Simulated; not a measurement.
The elements of this relaxed trial crystal are hidden behind letters.

```
lattice vectors (Å)
   1.4910    0.8608    8.8148
  -1.4910    0.8608    8.8148
   0.0000   -1.7217    8.8148
fractional positions
X 0.3833 0.3833 0.3833
X 0.7943 0.7943 0.7943
X 0.2057 0.2057 0.2057
X 0.6167 0.6167 0.6167
Z 0.0000 0.0000 0.0000
```

Theory: DFT PBE, scalar-relativistic, plane waves, PAW. Plane waves to 420 eV, a 12×12×12 mesh through Γ for the 5-atom cell and 0.10 eV Gaussian smearing; no spin polarisation.

- Space group: R-3m (No. 166)
- Conventional cell: a = 2.982 Å, c = 26.444 Å
- Volume per atom: 13.58 Å³
- Density: 6.79 g/cm³
- Energy over the elements: −0.41 eV/atom
- Gap on the 12×12×12 mesh of the 5-atom cell: 0 eV (a metal)

Energies are uncorrected and count from the elements' standard states at the same level.

Question: X is a d-block element of period 4 and Z is a p-block element of period 2. Which elements are they?

Answer: X = Zn, Z = O, so the formula is Zn4O. Density times volume gives a mean mass of 6.79 × 13.58/1.6605 = 55.5 u per atom, and this set has 55.5 u. Among the elements that the hints allow, noble gases aside, only these give it. Around Zn on its first site lie 3 O at 2.17 Å, 3 Zn at 2.68 Å, 6 Zn at 2.98 Å and 3 Zn at 3.15 Å; Zn on its second site is surrounded by 6 Zn at 2.68–2.69 Å and 6 Zn at 2.98 Å; O has 6 Zn at 2.17 Å.

A structure relaxed within its symmetry needn't be a true minimum. Another cell of the same search, in P3m1, lies 14 meV/atom lower, so this cell isn't the stable form at this level.

Wall-clock times with 5 atoms in the input, where recorded: PBE single point (2 runs), 7.9 to 8.3 s each; PBE cell relaxation (3 runs), 33 to 90 s each. They ran on one thread of Intel Xeon 6975P-C (Granite Rapids). Launch command: `dft run input.yaml --threads 1 --pin off --max-ram 2560MiB --backend cpu --events-out ev --progress --plain --runs-dir out`. This isn't a like-for-like benchmark. The hosts were shared, and the program was a development build.
